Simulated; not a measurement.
The elements of this relaxed trial crystal are hidden behind letters.

```
lattice vectors (Å)
   3.0788    1.7776    2.1648
  -3.0788    1.7776    2.1648
   0.0000   -3.5551    2.1648
fractional positions
X 0.5000 0.5000 0.5000
Z 0.0000 0.5000 0.5000
Z 0.5000 0.0000 0.5000
Z 0.5000 0.5000 0.0000
```

Computed with an electronic-structure code, DFT PBE, scalar-relativistic, plane waves, PAW. Cutoff 420 eV, Γ-centred 12×12×12 mesh (4-atom cell), Gaussian smearing of 0.10 eV, collinear spin.

- Space group: R-3m (No. 166)
- Conventional cell: a = 6.158 Å, c = 6.494 Å
- Volume per atom: 17.77 Å³
- Density: 5.56 g/cm³
- Energy over the elements: −2.42 eV/atom
- Gap on the 12×12×12 mesh of the 4-atom cell: 0 eV (a metal)
- Net moment per atom: 0.50 μB

Energies are uncorrected and count from the elements' standard states at the same level.

Q: X is a d-block element of period 6 and Z is a p-block element of period 2. Which elements are they?

A: X = Ta, Z = F, so the formula is TaF3. Density times volume gives a mean mass of 5.56 × 17.77/1.6605 = 59.5 u per atom, and this set has 59.5 u. Ta is surrounded by 6 F at 2.08 Å; F is surrounded by 2 Ta at 2.08 Å. Other sets within the hints have nearly the same mass, so mass alone doesn't settle it; this one was computed.

These runs have no spin–orbit coupling, which can matter for Ta. Another magnetic order may lie lower. A structure relaxed within its symmetry needn't be a true minimum.

Wall time of the runs with 4 atoms in the input, where recorded: PBE single point (3 runs), 3.3 to 15 s each; PBE cell relaxation (3 runs), 92 s to 11 min each. They ran on one thread of Intel Xeon 6975P-C (Granite Rapids). This isn't a like-for-like benchmark. The hosts were shared, so the times are rough. The program was a development build.
